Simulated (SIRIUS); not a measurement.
# Zr4O in SIRIUS: the effect of functional

Zr4O:

```
Zr O
1.0
     4.15281    0.00000    0.00000
     0.00000    4.15281    0.00000
     0.00000    0.00000    4.15281
Zr O
4 1
Cartesian
  2.0764 2.0764 2.0764
  0.0000 2.0764 2.0764
  2.0764 0.0000 2.0764
  2.0764 2.0764 0.0000
  0.0000 0.0000 0.0000
```

The cell was built by a generator and needn't be a form met in nature.

Alike in all runs:

* Program: SIRIUS 7.10.0
* Task: single point
* Potentials or basis: PseudoDojo 0.4.1 PBE standard (scalar relativistic)
* Cutoff: 1152 eV
* Density cutoff: 4606 eV
* k mesh: 3 × 3 × 3
* Occupations: fermi-dirac, width 0.05 eV
* Spin: no spin polarisation

```csv
functional,pressure (GPa)
LDA,99.0
PBE,110.0
PBEsol,102.7
RPBE,112.9
revPBE,112.1
BLYP,120.7
PW91,110.5
AM05,?
EV93PW91,126.0
RGE2,103.9
WC,104.5
```

Q: What does the run with functional AM05 give?

A: Pressure 101.4 GPa.

Caveats: all runs use coarse meshes; the pressure on the cell as given is tens of GPa; the potentials were made for another functional, which shifts forces and pressure (some runs); the potentials were made for a functional far from this one (some runs).

Timing: 11 timed runs behind this (inputs of 5 atoms) needed 39 to 45 s of wall time each (median 43 s), on one thread of Arm Neoverse V1. Among them: EV93PW91 single point, 39 s; RGE2 single point, 41 s; revPBE single point, 44 s; PBE single point, 45 s. Each time covers all that its run computed. The hosts were shared, so the times are rough.
